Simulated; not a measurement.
## LaBr$_{3}$: relaxed-ion elastic tensor

Level of theory: DFT PBE, scalar-relativistic, plane waves, PAW. Plane waves to 420 eV; Γ-centred k mesh 6×6×6; fixed occupations. No spin polarisation.

Relaxed structure:
```
La Br
1.0
     8.14680    0.00000    0.00000
    -4.07340    7.05533    0.00000
     0.00000    0.00000    4.49944
La Br
2 6
Direct
  0.66667 0.33333 0.75000
  0.33333 0.66667 0.25000
  0.61016 0.69819 0.75000
  0.91197 0.61016 0.25000
  0.38984 0.30181 0.25000
  0.08803 0.38984 0.75000
  0.30181 0.91197 0.75000
  0.69819 0.08803 0.25000
```

The cell was found by a structure search, and a cell as deposited in COD relaxes into it.

Problem. Give the relaxed-ion elastic constants (GPa, Voigt order xx yy zz yz xz xy, on the Cartesian axes of the cell above).

Solution.
C11 = 34.7, C12 = 12.5, C13 = 25.8, C22 = 34.7, C23 = 25.8, C33 = 52.0, C44 = 20.2, C55 = 20.2, C66 = 11.1 GPa; the others vanish.

Problem. Is the crystal stable against homogeneous strain?

Solution. Yes: the least eigenvalue of the tensor is 11.1 GPa.

Problem. And the moduli of a polycrystal (Hill averages)?

Solution. B = 26 GPa, G = 13 GPa, E = 33 GPa, ν = 0.28.

The PBE elastic-constant run behind this (8 atoms in its input) took 26 min of wall time on one thread of Arm Neoverse V1, with a peak memory of 1.1 GiB. The command was `dft run input.yaml --threads 1 --pin off --max-ram 2560MiB --backend cpu --events-out ev --progress --plain --runs-dir out`. The host was shared, so the time is rough. The program was a development build.
